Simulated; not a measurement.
# TaS3 (element-swapped structure): how the settings move a single-point run, part 2 of 3

How sensitive is a single-point run of TaS3 (element-swapped structure) to its settings? A reference run comes first, then four runs with altered input.

Reference level DFT r2SCAN, plane waves, PAW, scalar-relativistic, no spin polarisation. The steps go on from the part before.

**3. Changing settings: occupations.method tetrahedron_uncorrected, hubbard.sites [{species: Ta, l: d, u_eff: 8.0}], hubbard.double_counting fll**

input.yaml reads:

```yaml
crystal:
  lattice:
    - [1.65711368, 2.84341946, 0.09268666]
    - [-1.7165664, 2.87774492, 0.04438672]
    - [0.25473702, 0.41738849, 17.24316483]
  atoms:
    - { symbol: Ta, position: [0.381071, 0.314688, 0.248187] }
    - { symbol: Ta, position: [0.667494, 0.644527, 0.757068] }
    - { symbol: S, position: [0.945969, 0.019317, 0.161004] }
    - { symbol: S, position: [0.972739, 0.983525, 0.656658] }
    - { symbol: S, position: [0.085601, 0.968609, 0.355326] }
    - { symbol: S, position: [0.990265, 0.968867, 0.836343] }
    - { symbol: S, position: [0.99062, 0.073862, 0.003577] }
    - { symbol: S, position: [0.003686, 0.008562, 0.505378] }
kpoints:
  mp_grid: { grid: [6, 6, 1], shift: [0.0, 0.5, 0.5] }
magnetization:
  spin_polarized: false
scf:
  occupations: { method: tetrahedron_uncorrected }
hamiltonian:
  pseudopotentials: { kind: paw }
  xc: r2scan
  hubbard: { sites: [{ species: Ta, l: d, u_eff: 8.0 }], double_counting: fll }
basis:
  ecutwfc: 500
output:
  forces: true
  stress: true
  eigenvalues: true
```

Started as:

```bash
> dft run input.yaml --threads 1 --pin off --max-ram 2560MiB --backend cpu --events-out ev --progress --plain --runs-dir out
```

Log:

```text
Warning: RAYON_NUM_THREADS=1 ignored (pool sized by the plan → 1); use --threads N
Ta: projections on atomic orbitals take those of the free atom [Kr 4d10 4f14] 5s2 5p6 5d3 6s2, of charge +0.00 (hamiltonian.pseudopotentials.projection_atoms); the dataset's partial waves leave at most 6.0e-5 of an orbital's norm unspanned inside its sphere
S: projections on atomic orbitals take those of the free atom [Ne] 3s2 3p4, of charge +0.00 (hamiltonian.pseudopotentials.projection_atoms); the dataset's partial waves leave at most 1.6e-7 of an orbital's norm unspanned inside its sphere
band count auto-derived: 40 (N_el = 62.0; filled up to band 31; 39 by the electrons, moments and atoms)
Engine: dft, aarch64-unknown-linux-gnu
Pseudopotentials: kind: paw
Pseudopotential: Ta, paw, valence charge 13, recommended cutoff 500 eV (meta_gga), Ta.paw
Pseudopotential: S, paw, valence charge 6, recommended cutoff 500 eV (meta_gga), S.paw
Functional definition: r2SCAN
  parameter k0 = 0.174
  parameter k1 = 0.065
  parameter a1 = 4.9479
  exchange = r2scan_x(k0 = k0, k1 = k1, a1 = a1)
  correlation = r2scan_c
Crystal: 8 atoms, lattice volume = 166.258 Å³
Basis set: ecut = 500 eV, 4177 PW (Γ), exchange–correlation on 100×100×512 points (64 copies of the dense FFT grid, shifted against one another)
Bands: 40, of which v1, the nominal top of the filled ones, is band 31 counted from 1 (30 counted from 0)
Symmetry: 1 space group operations
Space group: P1 (ITA 1), of the structure as read, at distance tolerance 5.5e-5 Å
k-points: 18 of 36 (time reversal used)
Non-local potential: Ta, projectors of the file, l = 0: 3, l = 1: 2, l = 2: 2, l = 3: 1
Non-local potential: S, projectors of the file, l = 0: 2, l = 1: 2, l = 2: 2
PAW form: soft (Blöchl's): semilocal exchange-correlation on the pseudo side does not see the compensation charge
PAW frozen core: Ta, regenerated for the run's functional (the file was generated under x = pbe(κ = 0.804, μ = 0.2195149727645171), c = pbe(β = 0.06672455060314922))
PAW frozen core: S, regenerated for the run's functional (the file was generated under x = pbe(κ = 0.804, μ = 0.2195149727645171), c = pbe(β = 0.06672455060314922))
PAW one-centre angular grid: Ta, 590 points (default); XC on 160 Gauss nodes
PAW one-centre angular grid: S, 302 points (default); XC on 160 Gauss nodes
Initial density: superposition of atomic densities (chi_scale 0.1, normalization cell, long waves of neutral atoms under a Hubbard term (reshape's long-wave potential 1.02 eV rms, cloud 2.75 Å wide))
Initial wavefunctions: pseudopotential atomic-orbital guess
Functional: x = r2scan, c = r2scan; τ floored in thin density (d = 2e-4 eV/Å³)
SCF iter   1: F=—  HF=-25309.766578 eV  |F-HF|=—  |Δ(HF+E_count)|=         —  Δρ=6.86e-2  dr2=5.70e1  dr2_τ=7.67e-1  ethr=3.10e-3  ⟨swp⟩=6.2  Hψ=3172  notcnv=0
preconditioner: auto → Kerker (q_TF=auto, 2.315 Å⁻¹)  [metal: no gap  n_scr=38 (ndim 8)  ℏωp=19.5 eV  f_vac=0.000]
SCF iter   2: F=—  HF=-25306.858021 eV  |F-HF|=—  |Δ(HF+E_count)|=    2.91e0  Δρ=3.20e-2  dr2=9.86e0  dr2_τ=1.86e-1  ethr=3.10e-3  ⟨swp⟩=3.0  Hψ=1420  notcnv=0  defer=39
SCF iter   3: F=—  HF=-25306.255231 eV  |F-HF|=—  |Δ(HF+E_count)|=   6.03e-1  Δρ=1.56e-2  dr2=3.48e0  dr2_τ=3.72e-2  ethr=3.10e-3  ⟨swp⟩=2.6  Hψ=1285  notcnv=0  defer=41
SCF iter   4: F=—  HF=-25306.326143 eV  |F-HF|=—  |Δ(HF+E_count)|=   7.09e-2  Δρ=2.14e-2  dr2=1.00e1  dr2_τ=9.82e-2  ethr=3.10e-3  ⟨swp⟩=2.2  Hψ=849  notcnv=0  defer=44  recentre
SCF iter   5: F=—  HF=-25306.227558 eV  |F-HF|=—  |Δ(HF+E_count)|=   9.86e-2  Δρ=6.06e-3  dr2=9.75e-2  dr2_τ=2.92e-3  ethr=3.10e-3  ⟨swp⟩=1.2  Hψ=845  notcnv=0  defer=42
SCF iter   6: F=—  HF=-25306.265093 eV  |F-HF|=—  |Δ(HF+E_count)|=   3.75e-2  Δρ=3.28e-3  dr2=1.43e-1  dr2_τ=2.20e-3  ethr=1.57e-4  ⟨swp⟩=3.0  Hψ=1207  notcnv=0  defer=43
SCF iter   7: F=—  HF=-25306.288467 eV  |F-HF|=—  |Δ(HF+E_count)|=   2.34e-2  Δρ=1.96e-3  dr2=3.78e-2  dr2_τ=2.29e-4  ethr=1.57e-4  ⟨swp⟩=2.8  Hψ=1082  notcnv=0  defer=43
SCF iter   8: F=—  HF=-25306.309163 eV  |F-HF|=—  |Δ(HF+E_count)|=   2.07e-2  Δρ=1.74e-3  dr2=1.63e-2  dr2_τ=3.56e-4  ethr=6.10e-5  ⟨swp⟩=3.8  Hψ=1256  notcnv=0  defer=45
SCF iter   9: F=—  HF=-25306.324928 eV  |F-HF|=—  |Δ(HF+E_count)|=   1.58e-2  Δρ=1.72e-3  dr2=5.11e-3  dr2_τ=3.12e-4  ethr=2.63e-5  ⟨swp⟩=3.4  Hψ=1331  notcnv=0  defer=51
SCF iter  10: F=—  HF=-25306.335741 eV  |F-HF|=—  |Δ(HF+E_count)|=   1.08e-2  Δρ=1.73e-3  dr2=7.89e-3  dr2_τ=1.66e-4  ethr=8.24e-6  ⟨swp⟩=3.6  Hψ=1263  notcnv=0  defer=51
SCF iter  11: F=—  HF=-25306.348569 eV  |F-HF|=—  |Δ(HF+E_count)|=   1.28e-2  Δρ=1.74e-3  dr2=6.40e-3  dr2_τ=1.32e-4  ethr=8.24e-6  ⟨swp⟩=3.8  Hψ=1241  notcnv=0  defer=51
SCF iter  12: F=—  HF=-25306.334104 eV  |F-HF|=—  |Δ(HF+E_count)|=   1.45e-2  Δρ=1.69e-3  dr2=7.60e-3  dr2_τ=1.46e-4  ethr=8.24e-6  ⟨swp⟩=4.1  Hψ=1267  notcnv=0  defer=51
SCF iter  13: F=—  HF=-25306.345245 eV  |F-HF|=—  |Δ(HF+E_count)|=   1.11e-2  Δρ=1.70e-3  dr2=4.20e-3  dr2_τ=7.27e-5  ethr=8.24e-6  ⟨swp⟩=3.7  Hψ=1211  notcnv=0  defer=51
SCF iter  14: F=—  HF=-25306.327713 eV  |F-HF|=—  |Δ(HF+E_count)|=   1.75e-2  Δρ=1.54e-3  dr2=3.34e-3  dr2_τ=6.43e-5  ethr=6.77e-6  ⟨swp⟩=3.8  Hψ=1634  notcnv=0  defer=51
SCF iter  15: F=—  HF=-25306.311823 eV  |F-HF|=—  |Δ(HF+E_count)|=   1.59e-2  Δρ=1.33e-3  dr2=5.01e-3  dr2_τ=1.09e-4  ethr=5.38e-6  ⟨swp⟩=4.3  Hψ=1703  notcnv=0  defer=51
SCF iter  16: F=—  HF=-25306.329452 eV  |F-HF|=—  |Δ(HF+E_count)|=   1.76e-2  Δρ=1.50e-3  dr2=5.20e-3  dr2_τ=6.34e-5  ethr=5.38e-6  ⟨swp⟩=4.2  Hψ=1679  notcnv=0  defer=51
SCF iter  17: F=—  HF=-25306.302448 eV  |F-HF|=—  |Δ(HF+E_count)|=   2.70e-2  Δρ=1.24e-3  dr2=7.54e-3  dr2_τ=7.62e-5  ethr=5.38e-6  ⟨swp⟩=5.6  Hψ=1858  notcnv=0  defer=56
SCF iter  18: F=—  HF=-25306.330835 eV  |F-HF|=—  |Δ(HF+E_count)|=   2.84e-2  Δρ=1.53e-3  dr2=5.84e-3  dr2_τ=7.19e-5  ethr=5.38e-6  ⟨swp⟩=4.6  Hψ=1789  notcnv=0  defer=51
SCF iter  19: F=—  HF=-25306.297154 eV  |F-HF|=—  |Δ(HF+E_count)|=   3.37e-2  Δρ=1.07e-3  dr2=3.04e-3  dr2_τ=4.77e-5  ethr=5.38e-6  ⟨swp⟩=5.3  Hψ=1994  notcnv=0  defer=58
SCF iter  20: F=—  HF=-25306.284150 eV  |F-HF|=—  |Δ(HF+E_count)|=   1.30e-2  Δρ=9.98e-4  dr2=3.99e-3  dr2_τ=8.38e-5  ethr=4.90e-6  ⟨swp⟩=5.7  Hψ=1896  notcnv=0  defer=53
SCF iter  21: F=—  HF=-25306.286703 eV  |F-HF|=—  |Δ(HF+E_count)|=   2.55e-3  Δρ=8.18e-4  dr2=1.74e-3  dr2_τ=3.32e-5  ethr=4.90e-6  ⟨swp⟩=3.6  Hψ=1332  notcnv=0  defer=48
SCF iter  22: F=—  HF=-25306.283200 eV  |F-HF|=—  |Δ(HF+E_count)|=   3.50e-3  Δρ=7.88e-4  dr2=1.17e-3  dr2_τ=2.86e-5  ethr=2.81e-6  ⟨swp⟩=4.3  Hψ=1669  notcnv=0  defer=51
SCF iter  23: F=—  HF=-25306.285841 eV  |F-HF|=—  |Δ(HF+E_count)|=   2.64e-3  Δρ=7.49e-4  dr2=2.58e-3  dr2_τ=3.63e-5  ethr=1.89e-6  ⟨swp⟩=3.8  Hψ=1438  notcnv=0  defer=49
SCF iter  24: F=—  HF=-25306.290071 eV  |F-HF|=—  |Δ(HF+E_count)|=   4.23e-3  Δρ=8.17e-4  dr2=4.14e-3  dr2_τ=3.50e-5  ethr=1.89e-6  ⟨swp⟩=4.0  Hψ=1637  notcnv=0  defer=49
SCF iter  25: F=—  HF=-25306.292735 eV  |F-HF|=—  |Δ(HF+E_count)|=   2.66e-3  Δρ=1.03e-3  dr2=1.16e-2  dr2_τ=9.98e-5  ethr=1.89e-6  ⟨swp⟩=3.9  Hψ=1536  notcnv=0  defer=49  recentre
SCF iter  26: F=—  HF=-25306.290813 eV  |F-HF|=—  |Δ(HF+E_count)|=   1.92e-3  Δρ=8.07e-4  dr2=3.30e-3  dr2_τ=3.39e-5  ethr=1.89e-6  ⟨swp⟩=4.1  Hψ=1600  notcnv=0  defer=49
SCF iter  27: F=—  HF=-25306.292853 eV  |F-HF|=—  |Δ(HF+E_count)|=   2.04e-3  Δρ=8.55e-4  dr2=2.56e-3  dr2_τ=1.69e-5  ethr=1.89e-6  ⟨swp⟩=3.1  Hψ=1175  notcnv=0  defer=49
SCF iter  28: F=—  HF=-25306.290781 eV  |F-HF|=—  |Δ(HF+E_count)|=   2.07e-3  Δρ=8.09e-4  dr2=2.90e-3  dr2_τ=3.30e-5  ethr=1.89e-6  ⟨swp⟩=3.4  Hψ=1509  notcnv=0  defer=50
SCF iter  29: F=—  HF=-25306.293293 eV  |F-HF|=—  |Δ(HF+E_count)|=   2.51e-3  Δρ=8.36e-4  dr2=1.79e-3  dr2_τ=1.39e-5  ethr=1.89e-6  ⟨swp⟩=3.3  Hψ=1407  notcnv=0  defer=50
SCF iter  30: F=—  HF=-25306.297149 eV  |F-HF|=—  |Δ(HF+E_count)|=   3.86e-3  Δρ=7.92e-4  dr2=1.46e-3  dr2_τ=2.59e-5  ethr=1.89e-6  ⟨swp⟩=3.6  Hψ=1582  notcnv=0  defer=50
SCF iter  31: F=—  HF=-25306.299858 eV  |F-HF|=—  |Δ(HF+E_count)|=   2.71e-3  Δρ=8.72e-4  dr2=3.38e-3  dr2_τ=4.45e-5  ethr=1.89e-6  ⟨swp⟩=3.6  Hψ=1483  notcnv=0  defer=50
SCF iter  32: F=—  HF=-25306.302436 eV  |F-HF|=—  |Δ(HF+E_count)|=   2.58e-3  Δρ=7.36e-4  dr2=7.82e-4  dr2_τ=5.81e-6  ethr=1.89e-6  ⟨swp⟩=3.4  Hψ=1462  notcnv=0  defer=50
SCF iter  33: F=—  HF=-25306.303815 eV  |F-HF|=—  |Δ(HF+E_count)|=   1.38e-3  Δρ=8.32e-4  dr2=3.06e-3  dr2_τ=4.90e-5  ethr=1.26e-6  ⟨swp⟩=3.7  Hψ=1613  notcnv=0  defer=49
SCF iter  34: F=—  HF=-25306.306547 eV  |F-HF|=—  |Δ(HF+E_count)|=   2.73e-3  Δρ=7.05e-4  dr2=7.48e-4  dr2_τ=6.47e-6  ethr=1.26e-6  ⟨swp⟩=3.8  Hψ=1710  notcnv=0  defer=49
SCF iter  35: F=—  HF=-25306.307780 eV  |F-HF|=—  |Δ(HF+E_count)|=   1.23e-3  Δρ=7.37e-4  dr2=1.52e-3  dr2_τ=3.37e-5  ethr=1.21e-6  ⟨swp⟩=3.6  Hψ=1347  notcnv=0  defer=52
SCF iter  36: F=—  HF=-25306.311512 eV  |F-HF|=—  |Δ(HF+E_count)|=   3.73e-3  Δρ=6.49e-4  dr2=8.41e-4  dr2_τ=8.31e-6  ethr=1.21e-6  ⟨swp⟩=4.4  Hψ=1791  notcnv=0  defer=54
SCF iter  37: F=—  HF=-25306.316451 eV  |F-HF|=—  |Δ(HF+E_count)|=   4.94e-3  Δρ=5.51e-4  dr2=1.32e-3  dr2_τ=1.62e-5  ethr=1.21e-6  ⟨swp⟩=5.2  Hψ=1842  notcnv=0  defer=58
SCF iter  38: F=—  HF=-25306.318779 eV  |F-HF|=—  |Δ(HF+E_count)|=   2.33e-3  Δρ=8.18e-4  dr2=7.04e-3  dr2_τ=7.62e-5  ethr=1.21e-6  ⟨swp⟩=4.5  Hψ=1770  notcnv=0  defer=57  recentre
SCF iter  39: F=—  HF=-25306.317589 eV  |F-HF|=—  |Δ(HF+E_count)|=   1.19e-3  Δρ=5.77e-4  dr2=2.89e-3  dr2_τ=3.38e-5  ethr=1.21e-6  ⟨swp⟩=3.9  Hψ=1713  notcnv=0  defer=55
SCF iter  40: F=—  HF=-25306.317370 eV  |F-HF|=—  |Δ(HF+E_count)|=   2.19e-4  Δρ=5.61e-4  dr2=3.22e-3  dr2_τ=3.78e-5  ethr=1.21e-6  ⟨swp⟩=3.8  Hψ=1763  notcnv=0  defer=55
SCF iter  41: F=—  HF=-25306.317619 eV  |F-HF|=—  |Δ(HF+E_count)|=   2.48e-4  Δρ=4.69e-4  dr2=2.41e-3  dr2_τ=2.17e-5  ethr=1.21e-6  ⟨swp⟩=4.1  Hψ=1713  notcnv=0  defer=56
SCF iter  42: F=—  HF=-25306.319803 eV  |F-HF|=—  |Δ(HF+E_count)|=   2.18e-3  Δρ=4.23e-4  dr2=9.09e-4  dr2_τ=1.21e-5  ethr=1.21e-6  ⟨swp⟩=5.4  Hψ=1827  notcnv=0  defer=58
SCF iter  43: F=—  HF=-25306.320948 eV  |F-HF|=—  |Δ(HF+E_count)|=   1.15e-3  Δρ=4.15e-4  dr2=1.15e-3  dr2_τ=1.04e-5  ethr=1.21e-6  ⟨swp⟩=3.3  Hψ=1499  notcnv=0  defer=55
SCF iter  44: F=—  HF=-25306.322692 eV  |F-HF|=—  |Δ(HF+E_count)|=   1.74e-3  Δρ=4.06e-4  dr2=8.79e-4  dr2_τ=7.55e-6  ethr=1.21e-6  ⟨swp⟩=4.2  Hψ=1679  notcnv=0  defer=55
SCF iter  45: F=—  HF=-25306.322322 eV  |F-HF|=—  |Δ(HF+E_count)|=   3.70e-4  Δρ=4.32e-4  dr2=1.05e-3  dr2_τ=1.19e-5  ethr=1.21e-6  ⟨swp⟩=3.1  Hψ=1372  notcnv=0  defer=56
SCF iter  46: F=—  HF=-25306.322210 eV  |F-HF|=—  |Δ(HF+E_count)|=   1.13e-4  Δρ=4.20e-4  dr2=1.21e-3  dr2_τ=1.13e-5  ethr=1.21e-6  ⟨swp⟩=1.6  Hψ=714  notcnv=0  defer=56
SCF iter  47: F=—  HF=-25306.323765 eV  |F-HF|=—  |Δ(HF+E_count)|=   1.56e-3  Δρ=4.00e-4  dr2=7.33e-4  dr2_τ=5.42e-6  ethr=1.21e-6  ⟨swp⟩=4.0  Hψ=1592  notcnv=0  defer=56
SCF iter  48: F=—  HF=-25306.325264 eV  |F-HF|=—  |Δ(HF+E_count)|=   1.50e-3  Δρ=4.13e-4  dr2=8.17e-4  dr2_τ=5.89e-6  ethr=1.18e-6  ⟨swp⟩=4.3  Hψ=1692  notcnv=0  defer=55
SCF iter  49: F=—  HF=-25306.326623 eV  |F-HF|=—  |Δ(HF+E_count)|=   1.36e-3  Δρ=3.99e-4  dr2=1.14e-3  dr2_τ=8.90e-6  ethr=1.18e-6  ⟨swp⟩=4.8  Hψ=1781  notcnv=0  defer=57
SCF iter  50: F=—  HF=-25306.326969 eV  |F-HF|=—  |Δ(HF+E_count)|=   3.46e-4  Δρ=2.67e-4  dr2=5.36e-4  dr2_τ=7.08e-6  ethr=1.18e-6  ⟨swp⟩=3.1  Hψ=1417  notcnv=0  defer=54
SCF iter  51: F=—  HF=-25306.326972 eV  |F-HF|=—  |Δ(HF+E_count)|=   3.22e-6  Δρ=2.52e-4  dr2=9.83e-5  dr2_τ=4.26e-6  ethr=8.65e-7  ⟨swp⟩=3.9  Hψ=1740  notcnv=0  defer=52
SCF iter  52: F=—  HF=-25306.327417 eV  |F-HF|=—  |Δ(HF+E_count)|=   4.45e-4  Δρ=1.67e-4  dr2=8.36e-5  dr2_τ=1.16e-6  ethr=1.59e-7  ⟨swp⟩=4.1  Hψ=1791  notcnv=0  defer=53
SCF iter  53: F=—  HF=-25306.327643 eV  |F-HF|=—  |Δ(HF+E_count)|=   2.25e-4  Δρ=1.43e-4  dr2=1.87e-4  dr2_τ=3.27e-6  ethr=1.35e-7  ⟨swp⟩=3.9  Hψ=1803  notcnv=0  defer=52
SCF iter  54: F=—  HF=-25306.327675 eV  |F-HF|=—  |Δ(HF+E_count)|=   3.21e-5  Δρ=9.26e-5  dr2=2.62e-5  dr2_τ=8.21e-7  ethr=1.35e-7  ⟨swp⟩=3.3  Hψ=1258  notcnv=0  defer=52
SCF iter  55: F=—  HF=-25306.327715 eV  |F-HF|=—  |Δ(HF+E_count)|=   4.06e-5  Δρ=4.87e-5  dr2=2.65e-5  dr2_τ=4.25e-7  ethr=4.23e-8  ⟨swp⟩=3.9  Hψ=1808  notcnv=0  defer=52
SCF iter  56: F=—  HF=-25306.327722 eV  |F-HF|=—  |Δ(HF+E_count)|=   6.86e-6  Δρ=3.00e-5  dr2=1.16e-5  dr2_τ=5.69e-8  ethr=4.23e-8  ⟨swp⟩=2.6  Hψ=1094  notcnv=0  defer=52
SCF iter  57: F=—  HF=-25306.327730 eV  |F-HF|=—  |Δ(HF+E_count)|=   7.44e-6  Δρ=1.91e-5  dr2=3.71e-6  dr2_τ=3.60e-8  ethr=1.86e-8  ⟨swp⟩=3.8  Hψ=1734  notcnv=0  defer=52
SCF iter  58: F=—  HF=-25306.327730 eV  |F-HF|=—  |Δ(HF+E_count)|=   6.88e-7  Δρ=1.02e-5  dr2=5.01e-7  dr2_τ=1.27e-8  ethr=5.99e-9  ⟨swp⟩=3.1  Hψ=1164  notcnv=0  defer=52
SCF iter  59: F=—  HF=-25306.327731 eV  |F-HF|=—  |Δ(HF+E_count)|=   6.60e-7  Δρ=7.82e-6  dr2=7.68e-7  dr2_τ=7.83e-9  ethr=8.08e-10  ⟨swp⟩=3.6  Hψ=1766  notcnv=0  defer=52
SCF iter  60: F=—  HF=-25306.327731 eV  |F-HF|=—  |Δ(HF+E_count)|=   2.86e-7  Δρ=4.80e-6  dr2=2.39e-7  dr2_τ=1.53e-9  ethr=8.08e-10  ⟨swp⟩=3.6  Hψ=1395  notcnv=0  defer=52
SCF iter  61: F=-25306.327732 eV  HF=-25306.327732 eV  |F-HF|=3.24e-8  |Δ(HF+E_count)|=   1.48e-7  Δρ=2.81e-6  dr2=5.28e-8  dr2_τ=8.57e-10  ethr=1.61e-10  ⟨swp⟩=8.9  Hψ=4246  notcnv=0
SCF 1 converged in 61 iterations: F = -25306.327732 eV  dr2 = 5.28e-8
SCF converged after 61 iterations
Free energy (F): -25306.327732 eV
Harris-Foulkes:  -25306.327732 eV  (|F-HF|=3.24e-8)
Internal energy: -25306.324045 eV  (E = F + TS)
E sigma→0 (E₀):  -25306.327732 eV
Entropy (-TS):   -0.003686 eV (-0.461 meV/atom)
Fermi energy:    7.889958 eV
--- Per-component energies (eV) ---
  E_band       = -495.911486
  E_kinetic    = 1364.791796
  E_local      = -3966.750818  (includes V_loc(G=0)·N_el)
  E_nonlocal   = 199.866567
  E_hartree    = 1563.896494
  E_xc         = -952.897522
  E_vxc        = -1002.502500  (∫ρ·V_xc dr)
  E_hubbard    = 16.308329  (on-site DFT+U / exact-exchange correction)
  E_vhub       = 2.492571  (the Hubbard potential's part of the band-sum identity)
  E_paw        = -20502.042501  (= ΣΔE_a)
  E_vpaw       = -270.567083  (= ΣTr[D̂ρ^β])
  E_aug_tail   = 0.000166  (compensation charges beyond the density's cutoff)
  E_vtau       = 48.960842  (kinetic-family band-sum trace: ∫τ·v_τ [+ j·A + Jᵃ·Aᵃ] dr)
  E_ewald      = -3027.325394
  E_core_change = -2.171161  (= ΣΔE_core)
  E_smearing   = -0.003686  (= −TS)
  E_closure    = 0.000000  (closes the sum)
  Σ components = -25306.327732   (vs F -25306.327732, Δ=0.00e0)
--- Forces (eV/Å), atoms counted from 1 ---
  atom   1  Ta    -3.18034715    -1.53648881     4.68674615
  atom   2  Ta     0.41922861    -0.66135777    -4.06553305
  atom   3  S      3.35625681     2.08618400    -2.94567042
  atom   4  S      0.23181334     0.89943790     0.10180049
  atom   5  S     -0.34768643    -0.46189252    -1.36467310
  atom   6  S     -0.77239428     0.02945782     3.40432720
  atom   7  S      0.12073483    -0.28768406     0.06591010
  atom   8  S      0.17236981    -0.06774568     0.11691119
  max |Σ_I F_I| component: 1.81e-4 eV/Å
--- Stress (GPa, compression-positive) ---
        8.661690       2.760762      -6.194836
        2.760760       7.139105      -4.576867
       -6.194830      -4.576865     -12.100793
  P = ⅓ Tr σ = 1.2333 GPa (12.333 kbar)
--- Band table (eV; the first three rows and the last of 18) ---
  k-point 0: bands = ["-63.0315", "-62.5207", "-29.0042", "-28.8688", "-28.5426", "-28.5207", "-28.4203", "-28.0310", "-7.4704", "-7.3611", "-6.2619", "-5.7657", "-4.8462", "-4.5352", "0.6773", "0.7383", "3.3360", "4.1158", "4.3809", "4.7802", "4.8226", "5.3161", "6.1101", "6.4829", "6.8508", "7.1090", "7.2754", "7.5771", "8.3527", "8.4400", "8.7179", "8.8743", "9.0652", "9.2138", "10.4015", "11.1337", "11.2572", "11.4049", "11.4426", "12.0267"]
  k-point 1: bands = ["-63.0188", "-62.5081", "-29.0983", "-28.9223", "-28.6538", "-28.5196", "-28.4488", "-28.0040", "-6.8189", "-6.7650", "-5.8542", "-5.3495", "-4.4391", "-4.1351", "1.5279", "1.5699", "2.8658", "3.0040", "3.7333", "4.2574", "4.6883", "4.8770", "5.1156", "5.3778", "6.1082", "6.4855", "6.6114", "6.7443", "6.9535", "7.3027", "8.3276", "8.4508", "8.5244", "8.8856", "10.5782", "10.8343", "11.1398", "11.5114", "11.9932", "12.8312"]
  k-point 2: bands = ["-63.0064", "-62.4954", "-29.2042", "-28.9597", "-28.7818", "-28.4991", "-28.4776", "-27.9796", "-6.1196", "-6.0572", "-5.4153", "-4.8785", "-3.9560", "-3.6594", "1.5968", "1.6414", "2.4943", "2.5140", "3.2419", "3.3835", "3.9770", "4.5125", "4.7306", "5.0200", "5.1626", "5.4384", "6.0625", "6.6391", "6.7612", "6.9657", "8.1297", "8.1604", "8.4421", "8.8987", "10.6832", "11.1852", "11.6570", "12.1128", "12.1518", "12.8808"]
  k-point 17: bands = ["-63.0056", "-62.4944", "-29.1862", "-29.0366", "-28.7546", "-28.5770", "-28.4906", "-27.9674", "-5.9067", "-5.8266", "-5.2535", "-4.7021", "-3.7688", "-3.4712", "1.5312", "1.5761", "2.6535", "2.7634", "3.0611", "3.2492", "4.0116", "4.2560", "4.4333", "4.8311", "4.9844", "5.4676", "5.7391", "6.0136", "6.7329", "7.2696", "7.5791", "7.6697", "8.6059", "8.9580", "10.4957", "10.8515", "12.0353", "12.4526", "12.5244", "12.9273"]
Occupation matrices written to <dir>
```

It took 3.1 min on 1 thread of Arm Neoverse V1, shared host; peak memory 0.78 GiB.

Changing the smearing and Hubbard U moves the energy by +2.33 eV/atom (σ→0 values), and the pressure goes from -4.0 to 1.2 GPa and the largest force goes from 5.59 to 5.87 eV/Å. The U term adds an energy of its own, so the shift says nothing about which run is better. Cost: 61 SCF cycles against 12, 3.1 min against 40 s.

(Continued in part 3 of 3.)
